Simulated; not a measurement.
Level of theory: DFT PBE, scalar-relativistic, plane waves, PAW. Plane waves to 420 eV, an 8×8×8 mesh through Γ for the 8-atom cell and 0.02 eV Gaussian smearing; no spin polarisation.

Formation energies are uncorrected and refer to the elements' standard structures at the same level (N₂ as a molecule).

**Question.** Find a candidate tetragonal wide-gap insulator with formula Al3GaN4, with a gap near 3.3 eV, a formation energy near −1.12 eV/atom and a density near 3.92 g/cm³, in a cell of 8 atoms. Its symmetry should be I-42m (No. 121).

**Answer.** Al3GaN4, space group I-42m (No. 121). Around Al on a site of symmetry -4 lie 4 N at 1.91 Å; Al on a site of symmetry -42m has 4 N at 1.90 Å; around Ga lie 4 N at 1.97 Å; N has 3 Al at 1.90–1.91 Å and 1 Ga at 1.97 Å.

```yaml
crystal:
  lattice:
    - [-2.21962, 2.21962, 4.43738]
    - [2.21962, -2.21962, 4.43738]
    - [2.21962, 2.21962, -4.43738]
  atoms:
    - { symbol: Al, position: [0.75000, 0.25000, 0.50000] }
    - { symbol: Al, position: [0.25000, 0.75000, 0.50000] }
    - { symbol: Al, position: [0.50000, 0.50000, 0.00000] }
    - { symbol: Ga, position: [0.00000, 0.00000, 0.00000] }
    - { symbol: N, position: [0.61508, 0.12893, 0.00000] }
    - { symbol: N, position: [0.12893, 0.61508, 0.00000] }
    - { symbol: N, position: [0.87106, 0.87106, 0.48614] }
    - { symbol: N, position: [0.38492, 0.38492, 0.51385] }
```

- Volume per atom: 10.93 Å³
- Density: 3.92 g/cm³
- Formation energy: −1.120 eV/atom
- Gap on the 8×8×8 mesh of the 8-atom cell: 3.30 eV

The structure comes from a generated guess, relaxed at this level; another structure or a mixture of phases may lie lower. The answer needn't be unique; the calculation gave this one.

Kohn–Sham gaps at this level usually fall short of measured ones. A structure relaxed within its symmetry needn't be a true minimum.

Wall-clock times with 8 atoms in the input, where recorded: PBE single point, 2.4 s; PBE cell relaxation, 6.3 s. They ran on 4 threads of Intel Xeon Platinum 8488C (Sapphire Rapids). Launch command: `dft run input.yaml --threads 4 --pin off --max-ram 8192MiB --backend cpu --events-out ev --progress --plain --runs-dir out`. Each time covers all that its run computed. The hosts were shared, and the program was a development build.
